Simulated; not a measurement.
Input

```yaml
crystal:
  lattice:
    - [14.0, 0.0, 0.0]
    - [0.0, 14.4, 0.0]
    - [0.0, 0.0, 14.8]
  atoms:
    - { symbol: Cr, position: [0.5, 0.5, 0.5], spin: 8.0 }
  symmetry: { detect: false, time_reversal: true }
hamiltonian:
  xc: r2scan
  pseudopotentials:
    kind: paw
    paw:
      Cr: "pseudopotentials/Cr.paw"
basis:
  ecutwfc: 500
  fft_grid_basis: typed
kpoints:
  mp_grid: { grid: [1, 1, 1], shift: [0, 0, 0] }
magnetization:
  spin_polarized: true
scf:
  occupations: { method: fermi_dirac, width: 0.01 }
```

Output

```
Warning: where an SCF of this run starts from atoms to list the orders of its open shells, Cr (site 0, from 0) starts with 5.00 μB on its 3d shell and 1.00 μB on its 4s shell, in the place of the 8.00 μB that the deck gives it: its open shells can hold no more by Hund's first rule. To start from spheres of the given moment, type scf.initial_density.shell_occupations: []
Engine: dft, aarch64-unknown-linux-gnu
Pseudopotentials: kind: paw
Pseudopotential: Cr, paw, valence charge 14, recommended cutoff 500 eV (meta_gga) 
Functional definition: r2SCAN
  parameter k0 = 0.174
  parameter k1 = 0.065
  parameter a1 = 4.9479
  exchange = r2scan_x(k0 = k0, k1 = k1, a1 = a1)
  correlation = r2scan_c
Crystal: 1 atoms, lattice volume = 2983.680 Å³
Basis set: ecut = 500 eV, 75747 PW (Γ), exchange–correlation on 432×432×432 points (64 copies of the dense FFT grid, shifted against one another)
Bands: 15, of which v1, the nominal top of the filled ones, is band 7 counted from 1 (6 counted from 0)
Symmetry: 1 space group operations
k-points: 1
Non-local potential: Cr, projectors of the file, l = 0: 3, l = 1: 2, l = 2: 3, l = 3: 1
PAW form: soft (Blöchl's): semilocal exchange-correlation on the pseudo side does not see the compensation charge
PAW frozen core: Cr, regenerated for the run's functional (the file was generated under x = pbe(κ = 0.804, μ = 0.2195149727645171), c = pbe(β = 0.06672455060314922))
PAW one-centre angular grid: Cr, 590 points (default); XC on 160 Gauss nodes
Initial density: superposition of atomic densities (neutral atoms: chi_scale 0, normalization atom)
Starting moments: Σ|m| = 8 μB on 1 of 1 site
Initial wavefunctions: pseudopotential atomic-orbital guess
Functional: x = r2scan, c = r2scan; τ floored in thin density (d = 2e-4 eV/Å³)
iter 1 solved again at ethr=2.92e-3 eV; its pass at ethr=3.10e-3 eV (dr2=4.09e-1 eV) is discarded
SCF iter   1: F=—  HF=-3379.338689 eV  |F-HF|=—  |Δ(HF+E_count)|=         —  Δρ=3.34e-3 (↑3.34e-3 ↓1.82e-4)  dr2=3.74e-1  dr2_τ=3.67e-3  dr2_m=8.14e-2  M=6.000 μB ∫|m|=6.005 μB  β_m=1.00  ethr=2.92e-3  ⟨swp⟩=1.5  Hψ=271  notcnv=0
Mixer restart at iter 1: flushing history
spin=Collinear: Resta preconditioning applied to the charge; magnetization (m = ρ↑ − ρ↓) channel mixes plain (no charge-response kernel on spin).
SCF iter   2: F=—  HF=-3379.157412 eV  |F-HF|=—  |Δ(HF+E_count)|=   1.81e-1  Δρ=9.33e-4 (↑5.80e-4 ↓9.33e-4)  dr2=3.86e-2  dr2_τ=8.71e-4  dr2_m=1.30e-2  M=6.000 μB ∫|m|=6.005 μB  β_m=1.00  ethr=2.67e-3  ⟨swp⟩=4.0  Hψ=89  notcnv=0  defer=4  κ⁻¹=1.0e0(r=1)
SCF iter   3: F=—  HF=-3379.211141 eV  |F-HF|=—  |Δ(HF+E_count)|=         —  Δρ=4.04e-4 (↑4.04e-4 ↓2.33e-4)  dr2=6.13e-3  dr2_τ=1.90e-4  dr2_m=1.42e-3  M=6.000 μB ∫|m|=6.005 μB  β_m=1.00  ethr=2.76e-4  ⟨swp⟩=5.0  Hψ=72  notcnv=0  defer=4  κ⁻¹=1.0e0(r=1)
SCF iter   4: F=—  HF=-3379.221801 eV  |F-HF|=—  |Δ(HF+E_count)|=   1.07e-2  Δρ=1.46e-4 (↑1.46e-4 ↓1.45e-4)  dr2=2.76e-3  dr2_τ=7.51e-5  dr2_m=6.91e-6  M=6.000 μB ∫|m|=6.005 μB  β_m=1.00  ethr=4.38e-5  ⟨swp⟩=5.0  Hψ=83  notcnv=0  defer=5  κ⁻¹=3.8e-3(r=2)
SCF iter   5: F=—  HF=-3379.226418 eV  |F-HF|=—  |Δ(HF+E_count)|=   4.62e-3  Δρ=6.18e-5 (↑2.28e-5 ↓6.18e-5)  dr2=1.52e-4  dr2_τ=1.14e-5  dr2_m=2.97e-5  M=6.000 μB ∫|m|=6.005 μB  β_m=1.00  ethr=1.97e-5  ⟨swp⟩=5.5  Hψ=81  notcnv=0  defer=5  κ⁻¹=4.8e-4(r=3)
SCF iter   6: F=—  HF=-3379.226896 eV  |F-HF|=—  |Δ(HF+E_count)|=   4.78e-4  Δρ=9.19e-6 (↑9.19e-6 ↓6.86e-6)  dr2=7.60e-6  dr2_τ=1.15e-7  dr2_m=6.91e-8  M=6.000 μB ∫|m|=6.005 μB  β_m=1.00  ethr=1.08e-6  ⟨swp⟩=7.0  Hψ=94  notcnv=0  defer=5  κ⁻¹=1.5e-5(r=4)
SCF iter   7: F=—  HF=-3379.226934 eV  |F-HF|=—  |Δ(HF+E_count)|=   3.82e-5  Δρ=4.43e-6 (↑4.43e-6 ↓4.09e-6)  dr2=2.08e-6  dr2_τ=4.54e-8  dr2_m=1.09e-8  M=6.000 μB ∫|m|=6.005 μB  β_m=1.00  ethr=5.43e-8  ⟨swp⟩=5.0  Hψ=80  notcnv=0  defer=5  κ⁻¹=1.2e-6(r=5)
SCF iter   8: F=—  HF=-3379.227053 eV  |F-HF|=—  |Δ(HF+E_count)|=   1.19e-4  Δρ=1.38e-6 (↑1.38e-6 ↓8.90e-7)  dr2=1.04e-7  dr2_τ=5.03e-9  dr2_m=1.94e-8  M=6.000 μB ∫|m|=6.005 μB  β_m=1.00  ethr=1.48e-8  ⟨swp⟩=4.5  Hψ=75  notcnv=0  defer=5  κ⁻¹=9.2e-8(r=6)
SCF iter   9: F=—  HF=-3379.227053 eV  |F-HF|=—  |Δ(HF+E_count)|=   1.42e-7  Δρ=5.32e-7 (↑5.32e-7 ↓4.17e-7)  dr2=5.04e-9  dr2_τ=1.17e-9  dr2_m=1.36e-10  M=6.000 μB ∫|m|=6.005 μB  β_m=1.00  ethr=7.40e-10  ⟨swp⟩=3.5  Hψ=64  notcnv=0  defer=5  κ⁻¹=2.3e-9(r=7)
iter 10 met the thresholds in force, and the SCF goes on: an eigenvalue changes by 59.29 meV, over its tolerance of 10.00 meV (output.eigenvalues, Limitations)
SCF iter  10: F=-3379.227052 eV  HF=-3379.227051 eV  |F-HF|=9.36e-7  |Δ(HF+E_count)|=   2.13e-6  Δρ=2.11e-7 (↑1.39e-7 ↓2.11e-7)  dr2=8.39e-10  dr2_τ=3.05e-10  dr2_m=5.03e-11  M=6.000 μB ∫|m|=6.005 μB  β_m=1.00  ethr=3.60e-11  ⟨swp⟩=1.0  Hψ=99  notcnv=0  κ⁻¹=1.5e-9(r=8)
iter 11 met the thresholds in force, and the SCF goes on: an eigenvalue changes by 26.57 meV, over its tolerance of 10.00 meV (output.eigenvalues, Limitations)
SCF iter  11: F=-3379.227052 eV  HF=-3379.227052 eV  |F-HF|=1.49e-9  |Δ(HF+E_count)|=   9.38e-7  Δρ=5.66e-8 (↑5.64e-8 ↓5.66e-8)  dr2=8.90e-11  dr2_τ=2.02e-11  dr2_m=3.10e-12  M=6.000 μB ∫|m|=6.005 μB  β_m=1.00  ethr=5.99e-12  ⟨swp⟩=1.0  Hψ=101  notcnv=0
Mixer restart at iter 11: flushing history
SCF iter  12: F=-3379.227052 eV  HF=-3379.227052 eV  |F-HF|=3.32e-11  |Δ(HF+E_count)|=   1.64e-9  Δρ=4.77e-8 (↑4.77e-8 ↓1.04e-8)  dr2=5.27e-11  dr2_τ=7.39e-13  dr2_m=2.20e-11  M=6.000 μB ∫|m|=6.005 μB  ethr=1.00e-12  ⟨swp⟩=1.0  Hψ=105  notcnv=0
SCF 1 converged in 12 iterations: F = -3379.227052 eV  dr2 = 5.27e-11
iteration 12: the least curvature of the free energy that was read at this close is 0.550 (0.751 in the run's own bands): not negative
this state was not tested for a lower state beside it, because the mixer in use, unlike msr1, does not test its closes by its own steps (another_mixer; see scf.mixing.algorithm and scf.lower_state_search)
SCF converged after 12 iterations
an eigenvalue changed by more than its tolerance at an iteration that met the thresholds in force, so the SCF went on 2 times, its first undamped step at iteration 11: the last check found none over its tolerance
Magnetization: 6.0000 μB (10.0000 up, 4.0000 down)
Absolute magnetization: 6.0048 μB (∫|ρ↑−ρ↓|, with the PAW one-centre terms)
Spin contamination: 0.0001 ħ² per cell (⟨S²⟩ above its minimum at these occupations)
Per-site moments (μB) at R_I (Å): [(5.9999306052137635, 5.775)]
Free energy (F): -3379.227052 eV
Harris-Foulkes:  -3379.227052 eV  (|F-HF|=3.32e-11)
Internal energy: -3379.227052 eV  (E = F + TS)
E sigma→0 (E₀):  -3379.227052 eV
Fermi energy:    -2.361035 eV
--- Per-component energies (eV) ---
  E_band       = -443.731035
  E_kinetic    = 345.747809
  E_local      = -3950.636863  (includes V_loc(G=0)·N_el)
  E_nonlocal   = 93.882075
  E_hartree    = 1758.040106
  E_xc         = -132.432691
  E_vxc        = -195.792378  (∫ρ·V_xc dr)
  E_paw        = -1215.653695  (= ΣΔE_a)
  E_vpaw       = -267.994599  (= ΣTr[D̂ρ^β])
  E_aug_tail   = 0.000231  (compensation charges beyond the density's cutoff)
  E_vtau       = 14.983039  (kinetic-family band-sum trace: ∫τ·v_τ [+ j·A + Jᵃ·Aᵃ] dr)
  E_ewald      = -277.901696
  E_core_change = -0.272327  (= ΣΔE_core)
  E_smearing   = -0.000000  (= −TS)
  E_closure    = 0.000000  (closes the sum)
  Σ components = -3379.227052   (vs F -3379.227052, Δ=0.00e0)
--- Band table (eV) ---
  k-point 0 ↑: bands = ["-77.6428", "-47.9278", "-47.9278", "-47.9278", "-4.6150", "-3.7729", "-3.7729", "-3.7729", "-3.7729", "-3.7729", "-0.9552", "-0.9543", "-0.9532", "0.0613", "0.6996"]
  k-point 0 ↓: bands = ["-72.0385", "-42.2623", "-42.2622", "-42.2622", "-0.6864", "0.2477", "0.6452", "0.6733", "0.7040", "0.7939", "0.8391", "1.1584", "1.2315", "1.2430", "1.2629"]
```

Command:

```sh
dft run input.yaml --threads 4 --pin off --max-ram 8192MiB --backend cpu --events-out ev --progress --plain --runs-dir out
```

On 4 threads of Arm Neoverse V2 (shared host) this took about 430 s of wall time and 1700 s of CPU time, with 5.8 GiB at the peak.
